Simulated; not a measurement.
**Sc on Mg(0001): change of the work function**

How does Sc on the hcp site change the work function of Mg(0001) as the layer fills?

Program: an electronic-structure code. Level of theory: plane-wave DFT, PBE, built-in PAW. Results are calculated unless marked as measured.

## (1) Starting point

The cell holds 4 atoms: 4 Mg. Its edges and angles: a = 3.210 Å, b = 3.210 Å, c = 25.820 Å, α = 90.0°, β = 90.0°, γ = 60.0°. Vacuum lies along c.

## (2) The clean slab

The bare slab comes first, as the zero from which every change is counted. The two lowest layers are held at bulk places and the upper ones relax. The dipole correction removes the false field that a one-sided slab makes across the periodic vacuum, so each face gets a flat vacuum level of its own.

input.yaml reads:

```yaml
crystal:
  lattice:
    - [3.21, 0.0, 0.0]
    - [1.605, 2.7799415461, 0.0]
    - [0.0, 0.0, 25.81956]
  atoms:
    - { symbol: Mg, position: [0.6666666667, 0.6666666667, 0.3485729424] }
    - { symbol: Mg, position: [0.0, 0.0, 0.4495243141] }
    - { symbol: Mg, position: [0.6666666667, 0.6666666667, 0.5504756859] }
    - { symbol: Mg, position: [0.0, 0.0, 0.6514270576] }
kpoints:
  mp_grid: { grid: [11, 11, 1] }
hamiltonian:
  xc: pbe
scf:
  occupations: { method: fermi_dirac, width: 0.1 }
  convergence: { dr2_threshold: 1.0e-08 }
efield:
  axis: 3
  dipole_correction: true
  ramp_position: 0.97
  ramp_width: 0.06
relax:
  f_tol: 0.02
  max_steps: 60
  constraints: [{ sites: [0, 1] }]
output:
  write_potential: true
  write_density: true
  volumetric_format: npy
```

On the command line:

```
dft run input.yaml --threads 4 --pin off --max-ram 12288MiB --backend cpu --events-out ev --progress --plain --runs-dir out
```

Numbers of over 12 decimals in the logs are rounded to 6 here.

The program printed:

```text
Engine: dft, aarch64-unknown-linux-gnu
Pseudopotentials: kind: paw
Pseudopotential: Mg, paw, valence charge 10, recommended cutoff 420 eV (normal), Mg.paw
Functional definition: PBE
  parameter kappa = 0.804
  parameter beta = 0.066725
  exchange = pbe_x(kappa = kappa, mu = beta*pi^2/3)
  correlation = pbe_c(beta = beta)
Crystal: 4 atoms, lattice volume = 230.404 Å³
Basis set: ecut = 420 eV, 4575 PW (Γ), exchange–correlation on 48×48×360 points (8 copies of the dense FFT grid, shifted against one another)
Bands: 24, of which v1, the nominal top of the filled ones, is band 20 counted from 1 (19 counted from 0)
Symmetry: 6 space group operations
k-points: 16 of 121 (time reversal used)
Non-local potential: Mg, projectors of the file, l = 0: 3, l = 1: 2, l = 2: 1
PAW form: soft (Blöchl's): semilocal exchange-correlation on the pseudo side does not see the compensation charge
PAW one-centre angular grid: Mg, 110 points (default); XC on 64 Gauss nodes
Initial density: superposition of atomic densities (neutral atoms: chi_scale 0, normalization atom), corrected by the library's trained network
Initial wavefunctions: pseudopotential atomic-orbital guess
Functional: x = pbe(κ = 0.804, μ = 0.219515), c = pbe(β = 0.066725)
SCF iter   1: F=—  HF=-7694.615949 eV  |F-HF|=—  |Δ(HF+E_count)|=         —  Δρ=6.55e-4  dr2=4.75e-3  ethr=1.77e-3  p=0.000 e·Å  D=2.46e-14 V/Å  ΔV_dip=-0.00 eV  dr2_dipole=9.28e-9  V_vac-E_F(+/−)=3.80/3.80 eV  ⟨swp⟩=8.5  Hψ=2045  notcnv=0
efield: sawtooth ramp at fractional position 0.9700 (set: `efield.ramp_position`, or a place that a band, a saddle search or an elastic batch's reference lends), width 0.0600; the density the first Hamiltonian is built on has a dipole p = 0.000 e·Å; the dipole correction subtracts the counter field D = 2.46e-14 V/Å, which shifts the + side's vacuum level by -0.00 eV against the − side's; the planar-averaged density in the ramp window peaks in size at 1.5e-5 e/Å³
preconditioner: auto → LDOS  [metal: Δε(μ)=0.078 eV  Ē_g=4.542 eV  σ=0.100 eV  W_gap=0.19  n_scr=16 (ndim 8)  ℏωp=6.9 eV  f_vac=0.528  D(μ)=2.18/eV (n_scr^D=10)  β→1.0]
SCF iter   2: F=—  HF=-7694.616687 eV  |F-HF|=—  |Δ(HF+E_count)|=   7.37e-4  Δρ=3.08e-4  dr2=8.63e-4  ethr=1.19e-5  p=0.000 e·Å  D=3.43e-6 V/Å  ΔV_dip=-0.00 eV  dr2_dipole=8.61e-9  V_vac-E_F(+/−)=3.77/3.77 eV  ⟨swp⟩=2.1  Hψ=596  notcnv=0
SCF iter   3: F=—  HF=-7694.616610 eV  |F-HF|=—  |Δ(HF+E_count)|=   7.67e-5  Δρ=1.09e-4  dr2=6.61e-5  ethr=2.16e-6  p=0.000 e·Å  D=8.36e-7 V/Å  ΔV_dip=-0.00 eV  dr2_dipole=1.13e-10  V_vac-E_F(+/−)=3.75/3.75 eV  ⟨swp⟩=2.0  Hψ=448  notcnv=0
SCF iter   4: F=—  HF=-7694.616631 eV  |F-HF|=—  |Δ(HF+E_count)|=   2.14e-5  Δρ=2.19e-5  dr2=5.85e-6  ethr=1.65e-7  p=-0.000 e·Å  D=-1.21e-7 V/Å  ΔV_dip=0.00 eV  dr2_dipole=2.75e-14  V_vac-E_F(+/−)=3.74/3.74 eV  ⟨swp⟩=2.0  Hψ=456  notcnv=0
SCF iter   5: F=—  HF=-7694.616616 eV  |F-HF|=—  |Δ(HF+E_count)|=   1.58e-5  Δρ=5.23e-6  dr2=4.10e-7  ethr=1.46e-8  p=-0.000 e·Å  D=-1.22e-7 V/Å  ΔV_dip=0.00 eV  dr2_dipole=1.83e-11  V_vac-E_F(+/−)=3.74/3.74 eV  ⟨swp⟩=2.0  Hψ=434  notcnv=0
SCF iter   6: F=—  HF=-7694.616616 eV  |F-HF|=—  |Δ(HF+E_count)|=   1.83e-7  Δρ=1.52e-6  dr2=2.32e-8  ethr=1.03e-9  p=-0.000 e·Å  D=-1.61e-8 V/Å  ΔV_dip=0.00 eV  dr2_dipole=1.80e-15  V_vac-E_F(+/−)=3.74/3.74 eV  ⟨swp⟩=2.0  Hψ=447  notcnv=0
SCF iter   7: F=-7694.616616 eV  HF=-7694.616616 eV  |F-HF|=2.29e-10  |Δ(HF+E_count)|=   8.78e-9  Δρ=3.70e-7  dr2=7.76e-10  ethr=2.50e-11  p=0.000 e·Å  D=9.60e-9 V/Å  ΔV_dip=-0.00 eV  dr2_dipole=1.35e-15  V_vac-E_F(+/−)=3.74/3.74 eV  ⟨swp⟩=8.4  Hψ=2135  notcnv=0
SCF 1 converged in 7 iterations: F = -7694.616616 eV  dr2 = 7.76e-10
  greatest PAW one-centre occupation: 1.000 electrons in one spin orbital (limit 2), on the Mg atom at site 2 (counted from 0), in its partial waves of l = 0
relax step   1: F+E_penalty+E_count = -7694.61661582 eV  Δ(F+E_penalty+E_count) = +0.000e0 eV  max|allowed force component| = 4.036e-2 eV/Å  Δτ_max = 0.0000 Å  (7 SCF iters, accepted)
Initial density: handed on by an earlier stage of this run
Initial wavefunctions: those handed on with the density
iter 1 solved again at ethr=4.83e-6 eV; its pass at ethr=3.10e-3 eV (dr2=1.93e-3 eV) is discarded
SCF iter   1: F=—  HF=-7694.617100 eV  |F-HF|=—  |Δ(HF+E_count)|=         —  Δρ=2.10e-4  dr2=1.11e-3  ethr=4.83e-6  p=0.000 e·Å  D=1.65e-8 V/Å  ΔV_dip=-0.00 eV  dr2_dipole=1.53e-4  V_vac-E_F(+/−)=3.74/3.74 eV  ⟨swp⟩=2.9  Hψ=1357  notcnv=0
efield: sawtooth ramp at fractional position 0.9700 (set: `efield.ramp_position`, or a place that a band, a saddle search or an elastic batch's reference lends), width 0.0600; the density the first Hamiltonian is built on has a dipole p = 0.000 e·Å; the dipole correction subtracts the counter field D = 1.65e-8 V/Å, which shifts the + side's vacuum level by -0.00 eV against the − side's; the planar-averaged density in the ramp window peaks in size at 6.6e-7 e/Å³
preconditioner: auto → LDOS  [metal: Δε(μ)=0.085 eV  Ē_g=4.534 eV  σ=0.100 eV  W_gap=0.21  n_scr=16 (ndim 8)  ℏωp=6.9 eV  f_vac=0.535  D(μ)=2.17/eV (n_scr^D=10)  β→1.0]
SCF iter   2: F=—  HF=-7694.617037 eV  |F-HF|=—  |Δ(HF+E_count)|=   6.33e-5  Δρ=7.59e-5  dr2=4.51e-5  ethr=2.79e-6  p=0.000 e·Å  D=9.41e-5 V/Å  ΔV_dip=-0.00 eV  dr2_dipole=6.99e-6  V_vac-E_F(+/−)=3.74/3.74 eV  ⟨swp⟩=1.9  Hψ=415  notcnv=0
SCF iter   3: F=—  HF=-7694.617062 eV  |F-HF|=—  |Δ(HF+E_count)|=   2.52e-5  Δρ=2.56e-5  dr2=1.00e-5  ethr=1.13e-7  p=0.000 e·Å  D=6.01e-5 V/Å  ΔV_dip=-0.00 eV  dr2_dipole=4.12e-7  V_vac-E_F(+/−)=3.74/3.74 eV  ⟨swp⟩=2.0  Hψ=460  notcnv=0
SCF iter   4: F=—  HF=-7694.617064 eV  |F-HF|=—  |Δ(HF+E_count)|=   2.04e-6  Δρ=4.04e-6  dr2=6.36e-8  ethr=2.51e-8  p=0.000 e·Å  D=4.40e-5 V/Å  ΔV_dip=-0.00 eV  dr2_dipole=1.93e-11  V_vac-E_F(+/−)=3.74/3.74 eV  ⟨swp⟩=2.0  Hψ=436  notcnv=0
SCF iter   5: F=—  HF=-7694.617039 eV  |F-HF|=—  |Δ(HF+E_count)|=   2.53e-5  Δρ=9.40e-7  dr2=5.84e-9  ethr=2.50e-11  p=0.000 e·Å  D=2.81e-5 V/Å  ΔV_dip=-0.00 eV  dr2_dipole=7.26e-10  V_vac-E_F(+/−)=3.74/3.74 eV  ⟨swp⟩=9.8  Hψ=2294  notcnv=0
SCF iter   6: F=-7694.617039 eV  HF=-7694.617039 eV  |F-HF|=1.33e-10  |Δ(HF+E_count)|=   4.77e-9  Δρ=2.32e-7  dr2=1.99e-10  ethr=1.46e-11  p=0.000 e·Å  D=2.11e-5 V/Å  ΔV_dip=-0.00 eV  dr2_dipole=1.77e-11  V_vac-E_F(+/−)=3.74/3.74 eV  ⟨swp⟩=5.9  Hψ=2037  notcnv=0
SCF 2 converged in 6 iterations: F = -7694.617039 eV  dr2 = 1.99e-10
  greatest PAW one-centre occupation: 1.000 electrons in one spin orbital (limit 2), on the Mg atom at site 1 (counted from 0), in its partial waves of l = 0
relax step   2: F+E_penalty+E_count = -7694.61703858 eV  Δ(F+E_penalty+E_count) = -4.228e-4 eV  max|allowed force component| = 4.885e-3 eV/Å  Δτ_max = 0.0223 Å  (6 SCF iters, accepted)
NSCF: frozen V_eff on 16 k-points
the band table was solved once a step of the walk had ended and its energy, with any forces and stress, was formed, with the checks that follow a solve (2001 applications of the Hamiltonian). They found nothing against the state; the energy, forces and stress were not computed again (output.eigenvalues in the input reference)
WARN: The output density's exchange-correlation potential varies sharply where the density is thin. Do not read a vacuum level from v_tot or v_xc, or from such a field of the output density. On a cell that repeats whose density bears no net charge and no dipole along the vacuum's axis use v_es (v_loc + v_h of the components); under efield.dipole_correction with no amplitude use v_es + v_field, which holds any externa [...]
SCF converged after 6 iterations
Free energy (F): -7694.617039 eV
Harris-Foulkes:  -7694.617039 eV  (|F-HF|=1.33e-10)
Internal energy: -7694.548591 eV  (E = F + TS)
E sigma→0 (E₀):  -7694.582815 eV
Entropy (-TS):   -0.068447 eV (-17.112 meV/atom)
Fermi energy:    0.051746 eV
Dipole field:    D = 0.000016 V/Å  (p = 0.000020 e·Å, saw-weighted, corrected)
Work function:   Φ+ = 3.7399 eV   Φ− = 3.7403 eV
Levels:          The Fermi level and band energies are counted from a zero that moves with the ramp; work functions are not
--- Per-component energies (eV) ---
  E_band       = -1653.658232
  E_kinetic    = 297.629112
  E_local      = -32241.781260  (includes V_loc(G=0)·N_el)
  E_nonlocal   = 383.019245
  E_hartree    = 15083.176660
  E_xc         = -112.176668
  E_vxc        = -144.635939  (∫ρ·V_xc dr)
  E_paw        = -1170.624792  (= ΣΔE_a)
  E_vpaw       = -114.244113  (= ΣTr[D̂ρ^β])
  E_aug_tail   = -0.000015  (compensation charges beyond the density's cutoff)
  E_efield     = 0.000000  (sawtooth field / dipole correction)
  E_vefield    = 0.000006  (∫n·V_field dr)
  E_ewald      = 10066.209125
  E_smearing   = -0.068447  (= −TS)
  E_closure    = -0.000000  (closes the sum)
  Σ components = -7694.617039   (vs F -7694.617039, Δ=0.00e0)
--- Forces (eV/Å), atoms counted from 1 ---
  atom   1  Mg    -0.00000000     0.00000000    -0.00894661
  atom   2  Mg     0.00000000    -0.00000000     0.01116289
  atom   3  Mg    -0.00000000     0.00000000    -0.00488516
  atom   4  Mg     0.00000000    -0.00000000     0.00266766
  max |Σ_I F_I| component: 1.22e-6 eV/Å
--- Band table (eV; the first three rows and the last of 16) ---
  k-point 0: bands = [... 16 lower, -6.5057, -5.7031, -4.4229, -2.6644, -0.9124, 1.2835, 2.8496, 3.6920]
  k-point 1: bands = [... 16 lower, -6.3442, -5.5428, -4.2640, -2.5063, -0.7623, 1.4350, 3.0041, 3.8486]
  k-point 2: bands = [... 16 lower, -5.8618, -5.0635, -3.7891, -2.0349, -0.3119, 1.8822, 3.4604, 4.3131]
  k-point 15: bands = [... 16 lower, -0.7545, -0.7329, -0.0387, -0.0040, 0.8663, 1.1127, 1.2950, 2.1957]
--- Relaxed structure (2 steps of the walk, 2 accepted, 0 SCFs on fresh bases) ---
  F+E_penalty+E_count = -7694.61703858 eV   max|allowed force component| = 4.885e-3 eV/Å
  atoms:
    - { symbol: Mg, position: [0.666667, 0.666667, 0.348573] }
    - { symbol: Mg, position: [0.0, 0.0, 0.449524] }
    - { symbol: Mg, position: [0.666667, 0.666667, 0.549613] }
    - { symbol: Mg, position: [0, 0, 0.650761] }
```

Elapsed: 2.8 s, on 4 threads of Arm Neoverse V2, shared host; peak memory 0.47 GiB.

Relaxation path:

```
step  energy less that of the first step (eV)  largest force component (eV/Å)
   1                                   0.0000                          0.0404
   2                                  -0.0004                          0.0049
```

The run keeps the 6 symmetry operations that it works with, so distortions that break them were not tested.

The atoms that moved most (Å):

```
atom     dx     dy      dz  length
 Mg3  0.000  0.000  -0.022   0.022
 Mg4  0.000  0.000  -0.017   0.017
```

Numbers from this step:

```yaml
energy_at_zero_smearing: -7694.5828 eV
work_function_upper_face: 3.740 eV
dipole_along_the_normal: 2.02e-5 e·Å
```

Running mean over 2.60652 Å of the planar mean; the ramp of the sawtooth is left out. Electron's electrostatic potential energy less the Fermi level against z:

```
z (Å)  electron's electrostatic potential energy less the Fermi level (eV)
  3.5                                                                 3.74
  4.0                                                                 3.74
  4.5                                                                 3.74
  5.0                                                                 3.72
  5.5                                                                 3.69
  6.0                                                                 3.59
  6.5                                                                 3.31
  7.0                                                                 2.56
  7.5                                                                0.658
  8.0                                                                -2.10
  8.5                                                                -3.57
  9.0                                                                -4.00
  9.5                                                                -4.05
 10.0                                                                -4.02
 10.5                                                                -4.01
 11.0                                                                -4.01
 11.5                                                                -4.01
 12.0                                                                -4.02
 12.5                                                                -4.08
 13.0                                                                -4.11
 13.5                                                                -4.05
 14.0                                                                -4.01
 14.5                                                                -4.00
 15.0                                                                -3.99
 15.5                                                                -3.98
 16.0                                                                -4.01
 16.5                                                                -4.05
 17.0                                                                -3.90
 17.5                                                                -3.19
 18.0                                                                -1.07
 18.5                                                                 1.62
 19.0                                                                 2.94
 19.5                                                                 3.46
 20.0                                                                 3.64
 20.5                                                                 3.71
 21.0                                                                 3.73
 21.5                                                                 3.74
 22.0                                                                 3.74
 22.5                                                                 3.74
```

The relaxation took 2 steps and lowered the energy by 4.2e-4 eV; the largest force on the free atoms ends at 0.0049 eV/Å.

The work function of the upper face is 3.74 eV.

(Part 1 of 6 ends here.)

[Logs are printed without paths, hosts, clocks, repeated set-up lines and the standing remarks that a program may print on its own settings, such as how far it seeks lower states.]

[Hosts, paths, dates, database ids (printed as entryN), source tags and the programs' standing remarks are cut or masked in the printed files.]

[Maps of the electrostatic potential energy from the program leave out the sawtooth potential of an applied field or a dipole correction, so their vacuum need not be flat; planar profiles and work functions include it.]
